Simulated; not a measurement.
Molecular dynamics on a 2×2×1 supercell (16 atoms) of In2PN (ordering on zincblende), relaxed with r2SCAN. Forces come from PBEsol in a plane-wave code: Langevin thermostat and barostat (NPT), 600 K, steps of 1.5 fs. Spin polarisation is off, nuclei are classical, and the run is far too short for thermal averages. The structure comes from a prototype and may be hypothetical.

```yaml
crystal:
  lattice:
    - [7.7243473837, 0.0, 0.0]
    - [0.0, 7.7243473837, 0.0]
    - [0.0, 0.0, 5.4270904366]
  atoms:
    - { symbol: "N", position: [0.0, 0.0, 0.0] }
    - { symbol: In, position: [0.0, 0.25, 0.7917517669] }
    - { symbol: P, position: [0.25, 0.25, 0.5] }
    - { symbol: In, position: [0.25, 0.0, 0.2082482331] }
    - { symbol: "N", position: [0.0, 0.5, 0.0] }
    - { symbol: In, position: [0.0, 0.75, 0.7917517669] }
    - { symbol: P, position: [0.25, 0.75, 0.5] }
    - { symbol: In, position: [0.25, 0.5, 0.2082482331] }
    - { symbol: "N", position: [0.5, 0.0, 0.0] }
    - { symbol: In, position: [0.5, 0.25, 0.7917517669] }
    - { symbol: P, position: [0.75, 0.25, 0.5] }
    - { symbol: In, position: [0.75, 0.0, 0.2082482331] }
    - { symbol: "N", position: [0.5, 0.5, 0.0] }
    - { symbol: In, position: [0.5, 0.75, 0.7917517669] }
    - { symbol: P, position: [0.75, 0.75, 0.5] }
    - { symbol: In, position: [0.75, 0.5, 0.2082482331] }
kpoints:
  mp_grid: { grid: [2, 2, 2] }
hamiltonian:
  xc: pbesol
scf:
  occupations: { method: fermi_dirac, width: 0.052 }
md:
  ensemble: npt_langevin
  temperature: 600
  timestep: 1.5
  n_steps: 30
  initial_velocities: maxwell_boltzmann
  seed: 3471
```

Command: `dft run input.yaml --threads 4 --pin off --max-ram 3686MiB --backend cpu --events-out ev --progress --plain --runs-dir out`.

Problem. What wall time did it need on 4 threads of Arm Neoverse V1 (shared host), load about 0.7 per core, and what peak of host memory did it reach?

Solution. About 100 s, with a peak of 1.2 GiB.

| step | t (fs) | T (K) | free energy F from step 0 (meV/atom) | kinetic energy (meV/atom) | pressure (GPa) | volume (Å³/atom) | largest force (eV/Å) |
| --- | --- | --- | --- | --- | --- | --- | --- |
| 0 | 0 | 562 | 0.0 | 72.7 | -0.49 | 20.24 | 0.07 |
| 1 | 1.5 | 579 | 0.4 | 74.8 | -0.47 | 20.24 | 0.20 |
| 2 | 3 | 589 | 1.8 | 76.1 | -0.42 | 20.23 | 0.42 |
| 3 | 4.5 | 534 | 4.0 | 69.0 | -0.37 | 20.22 | 0.64 |
| 4 | 6 | 504 | 6.9 | 65.2 | -0.27 | 20.20 | 0.86 |
| 5 | 7.5 | 474 | 10.4 | 61.2 | -0.14 | 20.18 | 1.07 |
| 6 | 9 | 482 | 14.4 | 62.3 | 0.01 | 20.16 | 1.28 |
| 7 | 10.5 | 454 | 18.6 | 58.7 | 0.15 | 20.14 | 1.48 |
| 8 | 12 | 463 | 22.9 | 59.8 | 0.33 | 20.12 | 1.65 |
| 9 | 13.5 | 447 | 27.5 | 57.7 | 0.49 | 20.10 | 1.82 |
| 10 | 15 | 436 | 32.0 | 56.3 | 0.62 | 20.08 | 1.97 |
| 11 | 16.5 | 380 | 36.1 | 49.1 | 0.70 | 20.07 | 2.10 |
| 12 | 18 | 364 | 39.6 | 47.1 | 0.76 | 20.06 | 2.19 |
| 13 | 19.5 | 350 | 42.4 | 45.2 | 0.82 | 20.05 | 2.25 |
| 14 | 21 | 334 | 44.5 | 43.2 | 0.89 | 20.04 | 2.29 |
| 15 | 22.5 | 345 | 45.7 | 44.6 | 0.94 | 20.03 | 2.29 |
| 16 | 24 | 293 | 46.0 | 37.9 | 0.92 | 20.02 | 2.26 |
| 17 | 25.5 | 321 | 45.7 | 41.5 | 0.95 | 20.01 | 2.20 |
| 18 | 27 | 315 | 45.1 | 40.7 | 0.93 | 20.01 | 2.13 |
| 19 | 28.5 | 352 | 44.3 | 45.5 | 0.93 | 20.00 | 2.03 |
| 20 | 30 | 335 | 43.4 | 43.3 | 0.88 | 20.00 | 1.91 |
| 21 | 31.5 | 361 | 42.3 | 46.6 | 0.88 | 20.00 | 1.82 |
| 22 | 33 | 346 | 41.4 | 44.7 | 0.84 | 20.00 | 1.87 |
| 23 | 34.5 | 347 | 41.0 | 44.9 | 0.81 | 20.00 | 1.91 |
| 24 | 36 | 352 | 41.0 | 45.5 | 0.79 | 20.00 | 1.95 |
| 25 | 37.5 | 359 | 41.6 | 46.4 | 0.81 | 19.99 | 2.00 |
| 26 | 39 | 360 | 42.3 | 46.6 | 0.86 | 19.98 | 2.04 |
| 27 | 40.5 | 369 | 43.2 | 47.7 | 0.93 | 19.96 | 2.07 |
| 28 | 42 | 418 | 44.5 | 54.0 | 1.03 | 19.95 | 2.13 |
| 29 | 43.5 | 411 | 46.2 | 53.1 | 1.12 | 19.93 | 2.19 |
| 30 | 45 | 400 | 48.0 | 51.7 | 1.22 | 19.92 | 2.23 |

The temperature starts at 562 K, is lowest at step 16 (293 K, 24 fs) and ends at 400 K. The thermostat hasn't had time to restore it. The atoms start on their lattice sites with kinetic energy alone, so much of it first passes into potential energy.

Positions (Å) and forces (eV/Å) at step 30:
```
cell (Å): 7.683 0.000 0.000; 0.000 7.683 0.000; 0.000 0.000 5.398
N   -0.030  -0.048  -0.026    -0.079   0.387   0.838
In   0.015   1.819   4.365    -0.244   1.304  -0.572
P    1.867   1.939   2.738     0.177  -0.426  -0.418
In   1.836  -0.070   1.142    -0.133   1.074   0.746
N   -0.025   3.863  -0.075     0.310   0.209   0.458
In   0.068   5.879   4.266    -0.986  -1.729  -1.005
P    1.960   5.754   2.699    -0.442  -0.295  -0.213
In   1.974   3.839   1.128    -0.705  -0.282  -0.201
N    3.651   0.109   0.063     1.197  -0.325  -0.514
In   3.839   1.961   4.252     0.169  -0.273  -0.544
P    5.844   2.050   2.664    -0.370  -1.125   0.035
In   5.727  -0.044   1.022    -0.595   0.871   0.962
N    3.832   3.820  -0.042    -0.093   0.703   0.295
In   3.726   5.857   4.375     0.432  -0.185   0.114
P    5.606   5.882   2.779     1.037  -0.465  -0.207
In   5.741   3.905   1.061     0.325   0.556   0.227
```
